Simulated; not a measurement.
The calculation used DFT PBE, scalar-relativistic, plane waves, PAW, and for the lanthanide a 4f-in-core norm-conserving potential. All cells share a 630 eV cutoff and Γ-centred k meshes spaced at most about 0.3 Å⁻¹ (about 0.25 or finer for metals, 2π included). No spin polarisation.

Each guess is relaxed in cell and atoms at zero pressure, on a coarse mesh first where it starts far from rest and then on a converged one. The steps can't lower the symmetry of the start, but it can rise. Energies are static (0 K, no zero-point motion).

Two unrelaxed guesses for Dy2BiP3:

A.

```
Dy Bi P
1.0
     5.14311    0.00000    0.00000
    -2.57155    4.45406    0.00000
     0.00000    0.00000   10.95534
Dy Bi P
2 1 3
Direct
  0.33333 0.66667 0.50000
  0.66667 0.33333 0.50000
  0.00000 0.00000 0.00000
  0.50000 0.00000 0.50000
  0.00000 0.50000 0.50000
  0.50000 0.50000 0.50000
```

B.

```
Dy Bi P
1.0
     4.84395    0.00000    0.00000
    -2.42198    4.19498    0.00000
     0.00000    0.00000    7.60644
Dy Bi P
2 1 3
Direct
  0.00000 0.00000 0.71413
  0.00000 0.00000 0.28587
  0.00000 0.00000 0.00000
  0.33333 0.66667 0.00000
  0.66667 0.33333 0.00000
  0.00000 0.00000 0.50000
```

Question: Which guess leads to the lower structure, and by how much?

Answer: A ends lower, by 291 meV/atom. A: P6/mmm at 41.8 Å³/atom → P6/mmm at 35.4 Å³/atom; B: P6/mmm at 25.8 Å³/atom → P6/mmm at 38.4 Å³/atom. Counting P atoms around Bi and Dy (those within 1.25 times the shortest such distance or 1.15 times the sum of covalent radii, 1.27 where that leaves under three; the shortest distance is added where it exceeds 1.18 times the sum of covalent radii), the end of A has Dy 3, Bi 12 from 4.8 Å and the end of B has Dy 1, Bi 6. End of A. Conventional cell: a = 9.261 Å, c = 2.857 Å. Dy is surrounded by 3 P at 2.67 Å and 2 Dy at 2.86 Å; Bi has 2 Bi at 2.86 Å; P has 2 Dy at 2.67 Å and 2 P at 2.86 Å. End of B. Conventional cell: a = 4.904 Å, c = 11.052 Å. Around Dy lie 1 P at 2.49 Å and 1 Bi at 3.04 Å; around Bi lie 6 P at 2.83 Å and 2 Dy at 3.04 Å; P on a site of symmetry -6m2 is surrounded by 3 P at 2.83 Å and 3 Bi at 2.83 Å; 1 more site not described.

Ends held by symmetry can be saddle points. Neither end is the lowest form computed: that has space group P6/mmm (No. 191) and lies 1.05 eV/atom below the better end. Even the lowest of the cells shown lies +0.44 eV/atom against the elements. These runs have no spin–orbit coupling, which can matter for Bi. Some structure types and database cells were kept out of the candidates from the start, so a known form may be missing.

The lanthanide is trivalent by construction, without f bands, f moments or other valences. The reference runs of the other elements, and any phases without the lanthanide, used 420 eV, which shifts energies against them by under 10 meV/atom. The lanthanide's reference is the lowest of its hcp, dhcp and fcc cells.
